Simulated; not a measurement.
All numbers below come from DFT PBE, scalar-relativistic, plane waves, PAW. All cells share a 420 eV cutoff and Γ-centred k meshes spaced at most about 0.3 Å⁻¹ (about 0.25 or finer for metals, 2π included). No spin polarisation.

These are static total energies at zero pressure.

Problem. Order these relaxed structures of TaAl₃N₄ by energy, lowest first, with the energy over the lowest of them.
A.

Space group I4/mmm (No. 139). a = 4.201 Å, b = 4.201 Å, c = 8.422 Å, α = 90.00°, β = 90.00°, γ = 90.00°
| atom | site | symmetry | x | y | z |
| --- | --- | --- | --- | --- | --- |
| Ta | 2a | 4/mmm | 0.0000 | 0.0000 | 0.0000 |
| Al | 2b | 4/mmm | 0.5000 | 0.5000 | 0.0000 |
| Al | 4d | -4m2 | 0.5000 | 0.0000 | 0.2500 |
| N | 4e | 4mm | 0.5000 | 0.5000 | 0.2337 |
| N | 4c | mmm. | 0.0000 | 0.5000 | 0.0000 |

B.

Space group P-6m2 (No. 187). a = 5.754 Å, b = 5.754 Å, c = 2.696 Å, α = 90.00°, β = 90.00°, γ = 120.00°
```json
{"atom": "Ta", "site": "1f", "symmetry": "-6m2", "x": "0.6667", "y": "0.3333", "z": "0.5000"}
{"atom": "Al", "site": "3k", "symmetry": "mm2", "x": "0.1600", "y": "0.3201", "z": "0.5000"}
{"atom": "N", "site": "1a", "symmetry": "-6m2", "x": "0.0000", "y": "0.0000", "z": "0.0000"}
{"atom": "N", "site": "3j", "symmetry": "mm2", "x": "0.0066", "y": "0.5033", "z": "0.0000"}
```

C.

Space group P-3m1 (No. 164). a = 2.878 Å, b = 2.878 Å, c = 10.275 Å, α = 90.00°, β = 90.00°, γ = 120.00°
| atom | site | symmetry | x | y | z |
| --- | --- | --- | --- | --- | --- |
| Ta | 1a | -3m. | 0.0000 | 0.0000 | 0.0000 |
| Al | 1b | -3m. | 0.0000 | 0.0000 | 0.5000 |
| Al | 2c | 3m. | 0.0000 | 0.0000 | 0.2621 |
| N | 2d | 3m. | 0.3333 | 0.6667 | 0.1483 |
| N | 2d | 3m. | 0.3333 | 0.6667 | 0.6187 |

D.

Space group P4/mmm (No. 123). a = 2.960 Å, b = 2.960 Å, c = 8.489 Å, α = 90.00°, β = 90.00°, γ = 90.00°
```csv
atom,site,symmetry,x,y,z
Ta,1d,4/mmm,0.5000,0.5000,0.5000
Al,2g,4mm,0.0000,0.0000,0.2372
Al,1c,4/mmm,0.5000,0.5000,0.0000
N,1a,4/mmm,0.0000,0.0000,0.0000
N,2h,4mm,0.5000,0.5000,0.2344
N,1b,4/mmm,0.0000,0.0000,0.5000
```

Solution. C (0 meV/atom), D (35 meV/atom), A (133 meV/atom), B (389 meV/atom). Counting N atoms around Al and Ta (those within 1.25 times the shortest such distance or 1.15 times the sum of covalent radii): C has Ta 6, Al 6; D has Ta 6, Al 6; A has Ta 6, Al 6; B has Ta 6, Al 6. All come from invented guesses.

Spin–orbit coupling, which can matter for Ta, is left out. Cells relaxed within their symmetry can be saddle points. Some structure types and database cells were kept out of the candidates from the start, so a known form may be missing.
